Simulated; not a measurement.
Level of theory: DFT PBE, scalar-relativistic, plane waves, PAW. Settings: cutoff 420 eV, Γ-centred meshes spaced at most about 0.3 Å⁻¹, and about 0.25 Å⁻¹ or finer for metals (2π included), Gaussian smearing. No spin polarisation.

Each guess is relaxed in cell and atoms at zero pressure, on a coarse mesh first where it starts far from rest and then on a converged one. The steps can't lower the symmetry of the start, but it can rise. Energies are static (0 K, no zero-point motion).

Two unrelaxed guesses for AlAs5:

A.

```xyz
6
Lattice="-2.6747 2.6747 5.1304 2.6747 -2.6747 5.1304 2.6747 2.6747 -5.1304" Properties=species:S:1:pos:R:3 pbc="T T T"
Al    0.0000    0.0000    5.1304
As    1.3373    1.3373    2.5652
As    1.3373    1.3373   -2.5652
As   -1.3373    1.3373    2.5652
As    1.3373   -1.3373    2.5652
As    0.0000    0.0000    0.0000
```

B.

```xyz
6
Lattice="5.9341 0.0000 0.0000 -2.9671 5.1391 0.0000 0.0000 0.0000 5.3360" Properties=species:S:1:pos:R:3 pbc="T T T"
Al    0.0000    0.0000    2.6680
As   -0.9926    1.7192    0.0000
As    1.9745    3.4199    0.0000
As    1.9852    0.0000    0.0000
As    2.9671    1.7130    2.6680
As    0.0000    3.4261    2.6680
```

Question: Do they relax into the same structure? If not, which is lower?

Answer: No. A ends lower, by 79 meV/atom. A: I4/mmm at 24.5 Å³/atom → I4/mmm at 21.4 Å³/atom; B: P-62m at 27.1 Å³/atom → P-62m at 19.6 Å³/atom. Counting As atoms around Al (those within 1.25 times the shortest such distance or 1.15 times the sum of covalent radii; the shortest distance is added where it is long for a bond), the end of A has Al 8 and the end of B has Al 12 from 2.9 Å. The end of B holds As–As units of three or more atoms (shortest 2.57 Å); in the end of A the shortest As–As distance is 2.81 Å, near bonding range too. End of A. Conventional cell: a = 5.751 Å, c = 7.776 Å. Around Al lie 8 As at 2.81 Å; As on a site of symmetry 2/m is surrounded by 2 Al at 2.81 Å and 6 As at 2.81–2.88 Å; As on a site of symmetry 4/mmm is surrounded by 8 As at 2.81 Å. End of B. Conventional cell: a = 5.167 Å, c = 5.085 Å. Al is surrounded by 12 As at 2.94–2.98 Å; around As on a site of symmetry m2m lie 2 As at 2.57 Å, 2 Al at 2.94 Å and 8 As at 3.15–3.21 Å; As on a site of symmetry -6 has 9 As at 2.98–3.15 Å and 3 Al at 2.98 Å.

Ends held by symmetry can be saddle points. Neither end is the lowest form computed: that has space group P-3m1 (No. 164) and lies 0.33 eV/atom below the better end. Even the lowest of the cells shown lies +0.25 eV/atom against the elements. Some types were kept out of the candidates beforehand, so the set may lack a known form.
